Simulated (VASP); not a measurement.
**VASP inputs for InGaN$_{2}$ (distorted ordered alloy on wurtzite lattice)**

INCAR

```
GGA = PS
ISMEAR = -1
SIGMA = 0.02
LREAL = .FALSE.
IBRION = -1
EDIFF = 1E-7
NSW = 0
LWAVE = .FALSE.
ENCUT = 520
PREC = Accurate
NBANDS = 26
LCHARG = .FALSE.
ISIF = 2
LASPH = .TRUE.
NELM = 120
```

KPOINTS

```
KPOINTS created by Atomic Simulation Environment
0
Gamma
8 8 4
0 0 0
```

POSCAR

```
Ga In N
 1.0000000000000000
     3.3289000000000000   -0.0253000000000000   -0.0268000000000000
    -1.6862999999999999    2.9739000000000000    0.0234000000000000
    -0.0439000000000000    0.0189000000000000    5.5613000000000001
 Ga  In  N
   1   1   2
Cartesian
  0.2047373100000001  2.0188880899999999  0.0339716200000000
  1.6030681899999997  0.9068421700000000  2.8884764999999999
 -0.0383229399999999  2.0495261799999995  1.9189396000000001
  1.5631168799999999  1.1145763799999999  5.0643484499999998
```

VASP ran with the recommended PBE PAW datasets (36 valence electrons in the cell).

**Question.** Estimate the main results of this run.

**Answer.** gap between bands v and c on the k mesh 0.07 eV; least direct gap on the k mesh 0.14 eV; pressure -0.7 GPa; largest force 4.18 eV/Å.

The PBEsol single point behind this (4 atoms in its input) needed 89 s of wall time on one MPI rank of Intel Xeon 6975P-C. The command was `mpirun -np 1 vasp_std`. The host was shared with other jobs, which can slow a run.
